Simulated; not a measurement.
SrTe in the rocksalt structure, relaxed with r2SCAN in a PAW code: space group Fm-3m (No. 225), cubic; a = 6.706 Å in the conventional setting, 37.69 Å³ an atom. Sr is surrounded by 6 Te at 3.35 Å; Te is surrounded by 6 Sr at 3.35 Å. The cell was then strained (x, y and z are the cube axes), with the atoms relaxed again; stress is positive in compression. No spin polarisation and no zero-point or thermal motion.

- Uniaxial -0.97 % along z, other directions held: r2SCAN's stress changes by +0.85 GPa along the strain and +0.11 GPa across it.
- Isotropic +1.0 % on every length: the pressure changes by -0.98 GPa, and the HSE06 gap (Γ → X) goes from 2.492 to 2.566 eV.
- Epitaxial strain of +0.5 % in the (001) plane: the free normal strain is -0.12 % and the in-plane stress changes by -0.44 GPa.

**Estimate C₁₁, C₁₂ and the bulk modulus from the uniaxial step.** With compression positive, C₁₁ ≈ −Δσ∥/ε = (-0.85)/(-0.0097) = 88 GPa and C₁₂ ≈ (-0.11)/(-0.0097) = 11 GPa; B = (C₁₁ + 2C₁₂)/3 = 37 GPa. A one-sided step carries third-order terms: it reads high by some per cent.

**What bulk modulus does the isotropic step give?** Δ ln V = 3 ln(1.0100) = +0.0299, so B ≈ −ΔP/Δ ln V = 33 GPa, against 37 GPa from C₁₁ and C₁₂; one-sided steps of finite size carry third-order terms.

**Give the volume deformation potential of that gap and its pressure coefficient.** a_V = ΔE_g/Δ ln V = (+0.074)/(+0.0299) = +2.48 eV; dE_g/dP = −a_V/B = -76 meV/GPa, with HSE06's gap and r2SCAN's modulus.

**What do the film's normal strain and stress say about the elastic constants?** ε⊥/ε∥ = (-0.0012)/(+0.0050) = -0.24, which linear elasticity sets to −2C₁₂/C₁₁ = -0.26 from the uniaxial step. The biaxial modulus is M = −Δσ/ε∥ = 88 GPa (C₁₁ + C₁₂ − 2C₁₂²/C₁₁ = 96 GPa).

**How much elastic energy does the film store, with 37.69 Å³ an atom?** u = M ε∥² = −Δσ ε∥ = +0.44 × (+0.0050) = 0.0022 GPa, and 1 GPa Å³ is 6.2415 meV: 0.52 meV an atom. The total energies of the two runs differ by 0.50 meV an atom.

No spin-orbit coupling is included; it can move band edges with weight on the heavy atoms by tenths of an eV.

Where an edge lies off the special points, it is a point of the mesh or the k point where a search put PBE's edge or least direct gap, reused for the other functionals, whose own edges may lie a little apart.

The meshes of the hybrids are coarse, so their gaps aren't converged to the digits shown.

Wall times with 2 atoms in the input: r2SCAN single point (4 runs), 2.8 to 6.2 s each on 2 to 4 threads; HSE06 single point (2 runs), 28 to 31 s each on 2 threads. They ran on Arm Neoverse V1 (where recorded). Launch command of the longest: `dft run input.yaml --threads 2 --pin off --max-ram 2211MiB --backend cpu --events-out ev --progress --plain --runs-dir out`. This isn't a like-for-like benchmark. Some hosts were shared with other jobs. The program was a development build.
